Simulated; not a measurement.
# ScF₃: a two-dimensional sheet

The cell was found from a structure generator's guess, not taken from experiment.

These are results of DFT PBE, scalar-relativistic, plane waves, PAW, not measurements. Settings: cutoff 420 eV, Γ-centred mesh 8×6×1 on the computed 4-atom cell, Gaussian smearing of 0.02 eV; no spin polarisation.

This is a two-dimensional sheet: the third axis spans vacuum and isn't periodic.

```yaml
crystal:
  periodic: [true, true, false]
  lattice:
    - [3.21378, 0.00000, 0.00000]
    - [0.00000, 4.06000, 0.00000]
    - [0.00000, 0.00000, 28.42437]
  atoms:
    - { symbol: Sc, position: [0.00000, 0.00000, 0.29904] }
    - { symbol: F, position: [0.00000, 0.50000, 0.29904] }
    - { symbol: F, position: [0.50000, 0.00000, 0.25434] }
    - { symbol: F, position: [0.50000, 0.00000, 0.34374] }
```

The zero of energy is the elements' standard structures at the same level (F₂ as a molecule); no fitted shifts are applied.

```yaml
Layer_group: pmmm (No. 37)
In-plane_cell: a = 3.214 Å, b = 4.060 Å, γ = 90.0°
Area_per_atom: 3.26 Å²
Thickness_between_the_outermost_nuclei: 2.54 Å
Formation_energy: −3.870 eV/atom
Band_gap_over_mesh_and_path: 6.12 eV
Löwdin_character_of_the_top_1_eV_of_the_valence_band: F 2p 98 %
Löwdin_character_of_the_lowest_1_eV_of_the_conduction_band: Sc 3d 89 %, F 2p 8 %
Bader_charges_e: Sc1 2.20, F2 -0.74, F3 -0.73, F4 -0.73
```

Levels along Γ–X–S–Y–Γ, in eV from a zero inside the gap, sorted by energy at each point. Points in fractions of the primitive reciprocal vectors: Γ (0.000 0.000 0.000), X (0.500 0.000 0.000), S (0.500 0.500 0.000), Y (0.000 0.500 0.000).
| point | k (1/Å, with 2π) | band 13 | band 14 | band 15 | band 16 | band 17 | band 18 | band 19 |
| --- | --- | --- | --- | --- | --- | --- | --- | --- |
| Γ | 0.000 | -3.79 | -3.47 | -3.42 | -3.37 | 3.30 | 3.52 | 3.67 |
| - | 0.140 | -3.78 | -3.50 | -3.47 | -3.36 | 3.35 | 3.52 | 3.64 |
| - | 0.279 | -3.74 | -3.59 | -3.57 | -3.34 | 3.46 | 3.50 | 3.56 |
| - | 0.419 | -3.74 | -3.68 | -3.67 | -3.34 | 3.44 | 3.49 | 3.59 |
| - | 0.559 | -3.86 | -3.81 | -3.60 | -3.37 | 3.30 | 3.49 | 3.70 |
| - | 0.698 | -3.92 | -3.84 | -3.53 | -3.45 | 3.18 | 3.48 | 3.76 |
| - | 0.838 | -3.91 | -3.81 | -3.54 | -3.48 | 3.09 | 3.48 | 3.78 |
| X | 0.978 | -3.89 | -3.79 | -3.60 | -3.46 | 3.06 | 3.48 | 3.79 |
| - | 1.088 | -3.79 | -3.79 | -3.62 | -3.47 | 3.10 | 3.51 | 3.79 |
| - | 1.199 | -3.79 | -3.69 | -3.61 | -3.49 | 3.21 | 3.60 | 3.80 |
| - | 1.309 | -3.79 | -3.78 | -3.51 | -3.43 | 3.37 | 3.74 | 3.81 |
| - | 1.420 | -3.90 | -3.79 | -3.54 | -3.29 | 3.55 | 3.82 | 3.90 |
| - | 1.530 | -4.01 | -3.79 | -3.56 | -3.19 | 3.71 | 3.83 | 4.04 |
| - | 1.641 | -4.13 | -3.78 | -3.58 | -3.13 | 3.82 | 3.84 | 4.15 |
| S | 1.751 | -4.20 | -3.78 | -3.59 | -3.11 | 3.84 | 3.85 | 4.19 |
| - | 1.891 | -4.27 | -3.69 | -3.53 | -3.12 | 3.84 | 3.88 | 4.18 |
| - | 2.031 | -4.42 | -3.53 | -3.41 | -3.15 | 3.81 | 3.94 | 4.18 |
| - | 2.170 | -4.53 | -3.40 | -3.29 | -3.22 | 3.75 | 4.04 | 4.18 |
| - | 2.310 | -4.38 | -3.35 | -3.32 | -3.19 | 3.66 | 4.14 | 4.18 |
| - | 2.450 | -4.14 | -3.47 | -3.33 | -3.12 | 3.56 | 4.19 | 4.24 |
| - | 2.589 | -3.95 | -3.67 | -3.34 | -3.07 | 3.47 | 4.20 | 4.30 |
| Y | 2.729 | -3.88 | -3.85 | -3.35 | -3.06 | 3.44 | 4.21 | 4.33 |
| - | 2.839 | -3.92 | -3.80 | -3.35 | -3.08 | 3.44 | 4.17 | 4.29 |
| - | 2.950 | -3.94 | -3.72 | -3.35 | -3.12 | 3.42 | 4.08 | 4.20 |
| - | 3.061 | -3.87 | -3.64 | -3.36 | -3.21 | 3.40 | 3.94 | 4.06 |
| - | 3.171 | -3.76 | -3.56 | -3.37 | -3.32 | 3.37 | 3.79 | 3.91 |
| - | 3.282 | -3.63 | -3.48 | -3.48 | -3.36 | 3.34 | 3.65 | 3.78 |
| - | 3.392 | -3.66 | -3.52 | -3.44 | -3.36 | 3.31 | 3.55 | 3.70 |
| Γ | 3.503 | -3.79 | -3.47 | -3.42 | -3.37 | 3.30 | 3.52 | 3.67 |

The last run used an 8×6×1 mesh for its 4-atom cell and Gaussian smearing of 0.02 eV. Kohn–Sham gaps at this level usually fall short of measured ones.

Cost: one of the runs behind this, the PBE single point (4 atoms in its input), needed 2 min on one thread of Arm Neoverse N1, with a peak memory of 0.64 GiB. Command: `dft run input.yaml --threads 1 --pin off --max-ram 2560MiB --backend cpu --events-out ev --progress --plain --runs-dir out`. The host was shared, and the program was a development build.
